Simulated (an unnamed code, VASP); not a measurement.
# Two plane-wave programs on MgTe

Contents of INCAR:

```
PREC = Accurate ; ENCUT = 520
EDIFF = 1E-6 ; ISMEAR = -1
SIGMA = 0.02 ; LREAL = False
LASPH = True ; NELM = 100
ALGO = Normal ; ISIF = 2
LWAVE = False ; LCHARG = True
GGA = PE ; LELF = True
LVHAR = True ; NBANDS = 11
```

KPOINTS

```
Automatic mesh
0
Gamma
  8 8 8
```

File POSCAR:

```
MgTe
1.0
    0.0000000000      2.9754042756      2.9754042756
    2.8662069387      0.0000000000      2.9754042756
    2.8662069387      2.9754042756      0.0000000000
Mg Te
1 1
Direct
    0.0000000000      0.0000000000      0.0000000000
    0.5000000000      0.5000000000      0.5000000000
```

Input for the unnamed code:

```yaml
crystal:
  lattice:
    - [0.0, 2.9754042756, 2.9754042756]
    - [2.8662069387, 0.0, 2.9754042756]
    - [2.8662069387, 2.9754042756, 0.0]
  atoms:
    - { symbol: Mg, position: [0.0, 0.0, 0.0] }
    - { symbol: Te, position: [0.5, 0.5, 0.5] }
kpoints:
  mp_grid: { grid: [8, 8, 8] }
  band_path:
    path:
      - [0.0, 0.0, 0.0]
      - [0.5, 0.0, 0.5]
      - [0.625, 0.25, 0.625]
      - [0.375, 0.375, 0.75]
      - [0.5, 0.5, 0.5]
      - [0.5, 0.25, 0.75]
      - [0.075, 0.075, 0.15]
    npoints: 1
hamiltonian:
  xc: pbe
scf:
  occupations: { method: fermi_dirac, width: 0.02 }
  n_extra_bands: 4
output:
  forces: true
  stress: true
  eigenvalues: true
```

Change from the starting cell: uniaxial_x strain -3.7%.

Alike in both runs: task single point; functional PBE; k mesh 8 × 8 × 8; occupations fermi-dirac, width 0.02 eV; no spin polarisation.

|  | VASP | unnamed code |
| --- | --- | --- |
| version | VASP 6.6.1 | unnamed code |
| potentials or method | VASP PAW PBE potentials, release 64 (Mg, Te) | plane waves, PAW |
| plane-wave cutoff (eV) | 520 | 420 |
| valence electrons in the cell | 8 | 26 |

The unnamed code gave:

- pressure (GPa): 2.7
- largest component of the traceless stress (GPa): 2.17

**Question.** Estimate VASP's values.

**Answer.** Pressure (GPa): 2.7; largest component of the traceless stress (GPa): 2.18.

The two sets of potentials don't hold the same shells in valence.

Caveats: spin-orbit coupling is left out, which moves the levels of the heavy elements. A k mesh can miss the band edges.
